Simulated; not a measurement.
Method: DFT PBE, scalar-relativistic, plane waves, PAW. Cutoff 420 eV, Γ-centred meshes of about 0.25 Å⁻¹ or finer for metals and 0.3 Å⁻¹ for insulators (2π included), Gaussian smearing. No spin polarisation.

This relaxed Ga4SnS3 cell comes from a structure search over trial cells.

```
CELL_PARAMETERS angstrom
3.58177 0.00000 0.00000
-1.79089 3.10190 0.00000
0.00000 0.00000 36.95832
ATOMIC_POSITIONS crystal
Ga 0.00000 0.00000 0.96664
Ga 0.00000 0.00000 0.03336
Ga 0.66667 0.33333 0.27255
Ga 0.66667 0.33333 0.20573
Ga 0.66667 0.33333 0.40128
Ga 0.33333 0.66667 0.72745
Ga 0.33333 0.66667 0.79427
Ga 0.33333 0.66667 0.59872
Sn 0.33333 0.66667 0.46514
Sn 0.66667 0.33333 0.53486
S 0.66667 0.33333 0.93672
S 0.33333 0.66667 0.06328
S 0.00000 0.00000 0.30260
S 0.00000 0.00000 0.17582
S 0.00000 0.00000 0.69740
S 0.00000 0.00000 0.82418
```

Wave vectors count in units of this cell's reciprocal vectors.

**Question.** Is it a true minimum?

**Answer.** It is unstable on this q mesh. The phonons on a 2×2×1 q mesh of the computed 16-atom cell go imaginary, to 57i cm⁻¹ at q = (0.00, -0.50, 0.00). (Phonon run: 12×12×1 k mesh, Gaussian smearing of 0.10 eV.) A kick in a repeat of the cell lowered it by 12 meV/atom on a coarse mesh, into Cm, which no converged run confirmed. Ga on its first site has 3 S at 2.34 Å and 1 Ga at 2.47 Å; Ga on its second site has 3 S at 2.35 Å and 1 Ga at 2.47 Å; Sn is surrounded by 3 Ga at 3.14 Å, 3 Sn at 3.30 Å and 6 Sn at 3.58 Å; S on its first site is surrounded by 3 Ga at 2.34 Å; 4 more sites not described. The phonon run warned that its eigensolver hadn't fully converged.

No dispersion correction is applied, so the spacing and binding between layers, chains or molecules are poorly described. Phonons of metals hang on the k mesh and the smearing.

Wall-clock times, where recorded: PBE cell relaxation (16 atoms), 2.8 min on one thread; PBE phonon run, 25 min on 3 threads. They ran on AMD EPYC 9R45 (Zen 5). Launch command of the longer: `dft run input.yaml --threads 3 --pin off --max-ram 7680MiB --backend cpu --events-out ev --progress --plain --runs-dir out`. Each time covers all that its run computed. The hosts were shared with other jobs. The program was a development build.
